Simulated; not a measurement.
## Band structure of P$_{2}$W

```
W P
1.0
     0.00000    2.93112    2.93112
     2.93112    0.00000    2.93112
     2.93112    2.93112    0.00000
W P
1 2
Direct
  0.00000 0.00000 0.00000
  0.25000 0.25000 0.25000
  0.75000 0.75000 0.75000
```

Atom numbers follow the list: W1, P2, P3.

The structure comes from a relaxation in the same program, started in the fluorite type, and has space group Fm-3m. Whether it is a known phase or the ground state wasn't checked.

Spin–orbit coupling is left out, though it moves levels of the heavy atoms by tenths of an eV or more.

Theory: DFT, PBE, all-electron LAPW, scalar-relativistic.

Settings: a Γ-centred 12×12×12 k mesh, Fermi–Dirac smearing of 0.03 eV, basis error target 1 meV/atom, no spin polarisation.

Points in fractions of the reciprocal vectors of this cell: Γ (0, 0, 0), X (0.5, 0, 0.5), U (0.625, 0.25, 0.625), K (0.375, 0.375, 0.75), L (0.5, 0.5, 0.5), W (0.5, 0.25, 0.75). The path joins them by straight lines in the order Γ–X–U–K–Γ–L–W–X; legs that retrace an earlier one aren't tabulated. Energies are in eV from the Fermi level.

List the levels at W between -8 and 5.5 eV.

-6.60, -6.01, -2.94 (×2), -1.76, -0.12, 0.90, 3.06, 3.61 (×2).

List the levels at X between -8 and 5.5 eV.

-7.43, -4.28 (×2), -1.80 (×2), -1.32, 0.37, 3.51, 3.60.

List the levels at Γ between -8 and 5.5 eV.

-6.83, -5.52 (×3), -1.03 (×2), 1.42 (×3), 4.37 (×3).

What is the band gap?

none: bands cross the Fermi level, a metal.

The run behind this (3 atoms in its input) took 40 s (wall time) on one thread (processor not recorded). The program was a development build.
